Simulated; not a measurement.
**Two states of CrF3**

```
F Cr
1.0
     2.20528   -1.57766   -3.98847
     0.00000    2.71150   -3.98847
     3.06847    1.57766    3.98847
F Cr
6 2
Direct
  0.91700 0.58300 0.75000
  0.25000 0.91700 0.75000
  0.58300 0.25000 0.75000
  0.08300 0.41700 0.25000
  0.75000 0.08300 0.25000
  0.41700 0.75000 0.25000
  0.00000 0.00000 0.00000
  0.50000 0.50000 0.50000
```

The numbers come from plane-wave PAW DFT: r2SCAN, 500 eV, 5×5×5 Γ-centred k points, fermi-dirac occupations (width 0.1 eV). Nothing was relaxed.

State A: Cr7 up, Cr8 up (collinear spin). State B: Cr7 up, Cr8 down (collinear spin).

Question: Compare the two self-consistent states.

Answer: State A is lower by 1.7 meV an atom at zero smearing.

```tsv
state	free energy (meV/atom)	largest moment in a small sphere (μB)	net moment (μB/cell)	gap on mesh (eV)	pressure (GPa)	largest force (eV/Å)
A	0.0	2.47	6.00	2.49	-8.4	0.82
B	1.7	2.44	0.00	3.03	-8.6	0.85
```

Origin: a known structure type with other elements, at an estimated volume, so it need not be a known compound. Caveats: an odd or shifted mesh can miss the band edges, so this level's true gap may be smaller.

Time and hardware: of two timed runs behind this (inputs of 8 atoms), the shorter took 2.3 min of wall time and the longer 2.9 min, on one thread of Intel Xeon Platinum 8488C (Sapphire Rapids). The hosts were shared, so the times are rough. The program was a development build.
